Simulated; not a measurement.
W started on a Si site in rutile SiO2, 72 atoms, charge +1

All numbers come from an electronic-structure code (PAW, plane waves, no spin–orbit coupling) at the single k point (¼, ¼, ¼) without its symmetry partners. The atoms were relaxed with PBEsol in a fixed cell; other functionals are single points on those atoms unless said otherwise. The valence top and gap of the host come from its small cell on a dense mesh, with the band extrema sought between the mesh points, lined up by the mean potential, PBEsol gap 5.35 eV, HSE06 gap 7.50 eV. The charge correction uses an assumed dielectric constant of 11.

Relaxed structure:

```
CELL_PARAMETERS angstrom
8.38869 0.00000 0.00000
0.00000 8.38869 0.00000
0.00000 0.00000 8.03564
ATOMIC_POSITIONS crystal
Si 0.99999 0.00008 0.99788
Si 0.99996 0.00007 0.33276
Si 0.99998 0.00008 0.66763
Si 0.99997 0.50007 0.99864
Si 0.99999 0.50007 0.33275
Si 0.99996 0.50007 0.66687
Si 0.49997 0.00007 0.99863
Si 0.49999 0.00007 0.33276
Si 0.49996 0.00006 0.66688
Si 0.50000 0.50008 0.99150
Si 0.49998 0.50006 0.67400
Si 0.24451 0.24458 0.16278
Si 0.24451 0.24460 0.50270
Si 0.25063 0.25074 0.83275
Si 0.24508 0.75499 0.16376
Si 0.24503 0.75497 0.50174
Si 0.24790 0.75214 0.83275
Si 0.75490 0.24518 0.16376
Si 0.75487 0.24516 0.50174
Si 0.75206 0.24798 0.83275
Si 0.75545 0.75555 0.16278
Si 0.75545 0.75555 0.50274
Si 0.74931 0.74943 0.83275
W 0.49997 0.50009 0.33275
O 0.15159 0.15166 0.99772
O 0.14975 0.14985 0.33275
O 0.15160 0.15168 0.66777
O 0.14973 0.65534 0.99833
O 0.15529 0.65224 0.33274
O 0.14966 0.65538 0.66716
O 0.65525 0.14982 0.99834
O 0.65216 0.15539 0.33273
O 0.65529 0.14975 0.66716
O 0.65399 0.65408 0.99999
O 0.66075 0.66085 0.33277
O 0.65398 0.65408 0.66551
O 0.34597 0.34605 0.00000
O 0.33920 0.33926 0.33272
O 0.34598 0.34605 0.66551
O 0.34465 0.85039 0.99834
O 0.34779 0.84474 0.33278
O 0.34471 0.85030 0.66715
O 0.85030 0.34476 0.99835
O 0.84467 0.34789 0.33276
O 0.85022 0.34480 0.66717
O 0.84837 0.84846 0.99772
O 0.85019 0.85029 0.33277
O 0.84838 0.84846 0.66779
O 0.09700 0.40242 0.16634
O 0.09699 0.40242 0.49917
O 0.09851 0.40396 0.83275
O 0.09623 0.90378 0.16571
O 0.09624 0.90380 0.49981
O 0.09649 0.90358 0.83275
O 0.60205 0.39806 0.14814
O 0.60197 0.39797 0.51736
O 0.59779 0.40227 0.83275
O 0.59762 0.90305 0.16635
O 0.59764 0.90306 0.49917
O 0.59609 0.90153 0.83276
O 0.40232 0.09707 0.16635
O 0.40232 0.09707 0.49916
O 0.40386 0.09860 0.83275
O 0.39798 0.60218 0.14813
O 0.39787 0.60205 0.51737
O 0.40217 0.59787 0.83275
O 0.90370 0.09633 0.16570
O 0.90371 0.09634 0.49981
O 0.90349 0.09657 0.83276
O 0.90297 0.59773 0.16634
O 0.90295 0.59772 0.49916
O 0.90143 0.59618 0.83276
```

Chemical potentials μ are those of reference phases of the elements at zero temperature by the same functional (the usual solids, diamond for C, grey Sn, and the molecules H2, N2, O2, F2, Cl2, Br2 and S8).

| functional | E(defect) − E(host) − Σ nμ + q·E_VBM (eV) | monopole (eV) | alignment (eV) | formation energy at E_F = VBM (eV) | moment (μB) | wall time, shared host |
| --- | --- | --- | --- | --- | --- | --- |
| PBEsol | 2.74 | 0.22 | 0.23 | 3.19 | 1.0 | 5.3 s on NVIDIA GB200 (relaxation) |

Problem. Estimate the formation energy and moment that HSE06 gives on these atoms.

Solution. 1.95 eV at E_F = VBM (1.48 eV before the monopole term 0.22 eV and the alignment 0.25 eV), moment 1.0 μB.

HSE06 one-electron levels near the gap (the ten most localised at most), from the host's valence top, not corrected for the charge's images:

| level (eV) | spin | filling | atoms sharing it | element of the atom with most weight |
| --- | --- | --- | --- | --- |
| -0.11 | down | 1.00 | 45.5 | spread |
| -0.11 | up | 1.00 | 45.7 | spread |
| 1.19 | up | 1.00 | 2.5 | W |
| 4.01 | up | 0.00 | 3.0 | W |
| 4.29 | up | 0.00 | 2.7 | W |
| 4.39 | down | 0.00 | 2.9 | W |
| 4.44 | down | 0.00 | 2.5 | W |
| 4.76 | down | 0.00 | 2.6 | W |

All elements are taken at their own reference at once; growth conditions shift these energies, within the limits that competing phases set.

One k point and a cell of this size can leave errors of several tenths of an eV in such numbers.
